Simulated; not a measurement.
**Errors in the atomisation enthalpy at 298 K**

10 molecules; the atomisation enthalpy at 298 K in kJ/mol, computed less measured. Shapes, held fixed at every level: PBE0-D4/def2-TZVP. Flexible molecules stand in one conformer, not always the lowest. Thermal terms are harmonic and unscaled (PBE0-D4/def2-TZVP); the spin-orbit lowering of the free atoms is taken from their spectra. Programs: an electronic-structure code. Measured values: Active Thermochemical Tables, CRC Handbook of Chemistry and Physics, NIST-JANAF tables.

Levels: A = r2SCAN/cc-pVDZ; B = PBE0/cc-pVDZ; C = HSE06/cc-pVDZ.

```tsv
molecule	from tabulated heats	A	B	C
AsF3 (arsenic trifluoride)	1326	-54	-94	-94
CBrCl2F (bromodichlorofluoromethane)	1391	-14	-28	-25
CBrClF2 (SMILES FC(F)(Cl)Br)	1551	-4	-21	-18
C2F3N (SMILES N#CC(F)(F)F)	2640	-24	-15	-11
C2H3F3 (1,1,1-trifluoroethane)	3070	-8	-18	-14
C2H4Cl2 (1,1-dichloroethane)	2676	-26	-26	-23
C2H6O (ethanol)	3226	-56	-59	-56
C3H6O (acetone)	3924	-40	-38	-34
C4H6 (2-butyne)	4030	-60	-37	-33
C3H8O (SMILES CCCO)	4399	-67	-65	-60
```

Which level does best on this set, which worst, and which err to one side?


```tsv
level	kind	mean error	mean absolute error	worst case
r2SCAN/cc-pVDZ	meta-GGA	-35.3	35.3	C3H8O
PBE0/cc-pVDZ	global hybrid	-40.1	40.1	AsF3
HSE06/cc-pVDZ	range-separated hybrid	-36.8	36.8	AsF3
```

On this set r2SCAN/cc-pVDZ has the smallest mean absolute error and PBE0/cc-pVDZ the largest. r2SCAN/cc-pVDZ is too low in 10 of 10; PBE0/cc-pVDZ is too low in 10 of 10; HSE06/cc-pVDZ is too low in 10 of 10. The heats of C2F3N, C2H3F3 come from older tables and can be uncertain by 10 kJ/mol or more. Heats of the atoms come from ATcT where it has them. The tabulated value of AsF3 is in doubt (older tables, estimates, or at odds with other calculations) and kept here. Over the 9 molecules whose values aren't doubted the mean absolute errors are A 33.2; B 34.1; C 30.4. The smallest two are near a tie. The largest two are near a tie. A functional in a double-zeta set wins here by errors that cancel. Relativity is left out for As, Br. The set is small.

All three levels underbind every molecule. The main cause is probably the small basis: bond formation polarises the density in ways that a double-zeta set describes less well than it does the near-spherical free atoms, so the molecule loses more energy than its fragments. Among the undoubted entries, the two alcohols have the largest errors with both hybrids, which suggests that the polar O–H group and the oxygen lone pairs are especially short of flexible functions. With r2SCAN, 2-butyne falls between them, so the pattern isn't purely one of basis.

Screening the long-range exchange matters little: HSE06 lies close to PBE0 throughout, as expected for compact molecules with wide gaps. r2SCAN's first place depends on AsF3; without it HSE06 leads, at 30.4 against 33.2 kJ/mol, so the data support no firm ranking of the functionals. Nor do these errors carry over to reaction energies that conserve bond types, where much of the shared underbinding would cancel.

Run times: 160 timed runs behind this needed 0.08 s to 3.3 min of wall time each (median 1.4 s), on 1 to 4 threads of various Arm Neoverse and Intel Xeon processors (where recorded). Launch command of the longest: `dft run run.yaml --threads 1 --pin off --max-ram 3480MiB --events-out events.jsonl --progress --plain --runs-dir runs`. Some hosts were shared, and the program was a development build.
